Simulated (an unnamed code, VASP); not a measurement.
C3N in VASP and in the unnamed code

```
C N
1.0
     4.82080    0.00000    0.00000
    -2.41040    4.17493    0.00000
     0.00000    0.00000    3.12897
C N
6 2
Direct
  0.11635 0.23270 0.25000
  0.11635 0.88365 0.25000
  0.76730 0.88365 0.25000
  0.88365 0.76730 0.75000
  0.88365 0.11635 0.75000
  0.23270 0.11635 0.75000
  0.33333 0.66667 0.75000
  0.66667 0.33333 0.25000
```

Change from the starting cell: species swapped into the InRh3 type (P6_3/mmc, No. 194).

Alike in both runs: task relaxation of cell and atoms; functional PBE; k mesh 6 × 6 × 6; occupations gaussian, width 0.1 eV; no spin polarisation.

```csv
,VASP,unnamed code
version,VASP 6.6.1,unnamed code
potentials or method,"VASP PAW PBE potentials, release 64 (C, N)","scalar-relativistic, plane waves, PAW"
plane-wave cutoff (eV),600,420
valence electrons in the cell,34,34
```

```csv
,VASP,unnamed code,unnamed code less VASP
"gap on the k mesh at the Fermi level, each at its own relaxed structure (eV)",none,none,-
relaxed volume (Å³/atom),6.12,6.13,+0.005
relaxed cell length with the largest relative difference (Å),4.965,4.967,+0.0025
energy change over the relaxation (meV/atom),-929,-924,+5.1
```

A gap of «none» marks a metal or a gap that the smearing closes.

Caveats: the volume moved by over 15 % (VASP).

Run times:

|  | VASP | unnamed code |
| --- | --- | --- |
| wall time | not given | 43 s |
| run on | 1 core | 1 thread |
| processor | Intel Xeon Platinum 8488C (Sapphire Rapids) | Arm Neoverse V1 |
| launch command | `mpirun -np 1 vasp_std > vasp.out` | `dft run input.yaml --threads 1 --pin off --max-ram 2560MiB --backend cpu --events-out ev --progress --plain --runs-dir out` |

Each time is that of a single run on a shared host, so it is rough. The unnamed code's time covers its whole relaxation, of 15 steps. The unnamed code was a development build. These times show the scale of the cost.
